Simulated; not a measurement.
Level of theory: DFT PBE, scalar-relativistic, plane waves, PAW. All cells share a 420 eV cutoff and Γ-centred k meshes spaced at most about 0.3 Å⁻¹ (about 0.25 or finer for metals, 2π included). No spin polarisation in the final relaxations.

These are static total energies at zero pressure.

Compare these two cells of GeS₂, each relaxed at this level.

A. Space group P6_3/mmc (No. 194), hexagonal, a = 7.428 Å, c = 12.079 Å. Ge has 4 S at 2.27 Å; S on a site of symmetry -6m2 has 2 Ge at 2.27 Å; S on a site of symmetry 2/m has 2 Ge at 2.27 Å.

B. Space group Im-3m (No. 229), cubic, a = 9.303 Å. Ge has 4 S at 2.33 Å; S has 2 Ge at 2.33 Å.

Question: Which form is favoured at zero pressure, and by what margin per atom?

Answer: A is lower, by 204 meV/atom. A has space group P6_3/mmc (No. 194), 48.1 Å³/atom and no gap on its mesh; B has space group Im-3m (No. 229), 44.7 Å³/atom and no gap. The lower one is the more open, so pressure narrows the difference. Even the lower one lies +0.33 eV/atom against the reference forms of the elements (uncorrected), so neither is stable at this level. Both come from invented guesses. The part of the Crystallography Open Database at hand lists GeS2 in space groups No. 14, 43, 122; no cell shown has one of them.

A magnetic state wasn't ruled out in cells without spin, among them P6_3/mmc. Cells relaxed within their symmetry can be saddle points.

Of two of the runs behind this (PBE cell relaxation; inputs of 9 to 12 atoms), the shorter took 45 s of wall time and the longer 3.3 min, on one thread of Arm Neoverse V1 or Intel Xeon 6975P-C (Granite Rapids). Launch command of the longer: `dft run input.yaml --threads 1 --pin off --max-ram 2560MiB --backend cpu --events-out ev --progress --plain --runs-dir out`. The hosts were shared, so the times are rough. The program was a development build.
